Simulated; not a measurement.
# Energy ranking of HfZrSe4 structures

Theory: DFT PBE, scalar-relativistic, plane waves, PAW. Settings: cutoff 420 eV, Γ-centred meshes spaced at most about 0.3 Å⁻¹, and about 0.25 Å⁻¹ or finer for metals (2π included), Gaussian smearing. Spin is collinear in cells that carry moments; the others ran without spin or lost their moments.

Energies over the elements count from the elements' standard structures at the same level, with no fitted energy shifts.

These are static total energies at zero pressure. Only the structures computed here compete, so a lower one can exist. Weakly bound directions are ill-defined at this level, which has no dispersion term (P-3m1, I-42m), and this can change margins and order among such cells. Spin–orbit coupling, which can matter for Hf, is left out. Kohn–Sham gaps at this level usually fall short of measured ones. The zero gap of P4/mmm, F-43m at 40.8 Å³/atom may come from the functional, which often closes small gaps. The reference form of Se is held partly by dispersion forces, which this level lacks. Another magnetic order may lie lower.

Invented guesses were relaxed alike, and ends that match in structure, energy and magnetic state were merged. ΔE counts from the first row. Coordination counts Se atoms around Hf and Zr (those within 1.25 times the shortest such distance or 1.15 times the sum of covalent radii; a plus sign parts nearer from farther groups; the shortest distance is added where it is long for a bond). The ends were matched against large subsets of the Crystallography Open Database and the Materials Project, so a missing match doesn't prove that a structure is unreported.

| # | reached from | type and space group | atoms | Å³/atom | coordination | ΔE (meV/atom) | gap on mesh (eV) | moments | in databases |
| --- | --- | --- | --- | --- | --- | --- | --- | --- | --- |
| 1 | ZrTaTe4 type (P-3m1) | P-3m1 (No. 164) | 6 | 28.8 | Hf 6, Zr 6 | 0 | 0.43 | none | no match |
| 2 | NaClO4 type (I-42m) | I-42m (No. 121) | 6 | 36.7 | Hf 4, Zr 4 | 326 | 1.59 | none | no match |
| 3 | NaErF4 type (P4/mmm) | P4/mmm (No. 123) | 6 | 23.8 | Hf 8, Zr 8 | 368 | 0.00 | none | no match |
| 4 | ZrTiB4 type (P6/mmm) | P6/mmm (No. 191) | 6 | 20.4 | Hf 12, Zr 12 | 1178 | 0.00 | none | no match |
| 5 | HoCo4Cu type (P-6m2) | P-6m2 (No. 187) | 6 | 22.3 | Hf 3+12, Zr 9 | 1606 | 0.00 | none | no match |
| 6 | ErInCo4 type (F-43m) | F-43m (No. 216) | 6 | 20.9 | Hf 12, Zr 12 | 1786 | 0.00 | none | no match |
| 7 | random cell | F-43m (No. 216) | 6 | 40.8 | Hf 4, Zr 12 from 4.1 Å | 1887 | 0.00 | parallel, 1.9 μB | no match |

The lowest: Space group P-3m1 (No. 164), trigonal, a = 3.786 Å, c = 13.929 Å. Zr has 6 Se at 2.70 Å; around Hf lie 6 Se at 2.69 Å; around Se on its first site lie 3 Zr at 2.70 Å; around Se on its second site lie 3 Hf at 2.69 Å. Its energy over the elements is −1.351 eV/atom. A negative formation energy is needed for stability but isn't enough: competing phases decide. An observed structure of this formula, if there is one, may be missing.

```
Zr Hf Se
1.0
     3.78552    0.00000    0.00000
    -1.89276    3.27835    0.00000
     0.00000    0.00000   13.92916
Zr Hf Se
1 1 4
Cartesian
  0.0000 0.0000 0.0000
  0.0000 0.0000 6.9646
  0.0000 2.1856 12.3404
  0.0000 2.1856 5.3944
  1.8928 1.0928 8.5348
  1.8928 1.0928 1.5887
```

The second: Space group I-42m (No. 121), tetragonal, a = 5.697 Å, c = 13.558 Å. Zr is surrounded by 4 Se at 2.55 Å; around Hf lie 4 Se at 2.53 Å; Se is surrounded by 1 Hf at 2.53 Å and 1 Zr at 2.55 Å. Counting Se atoms around Hf and Zr, the first has Hf 6, Zr 6 and the second has Hf 4, Zr 4. Cells relaxed within their symmetry can be saddle points. Some types were kept out of the candidates beforehand, so the set may lack a known form.
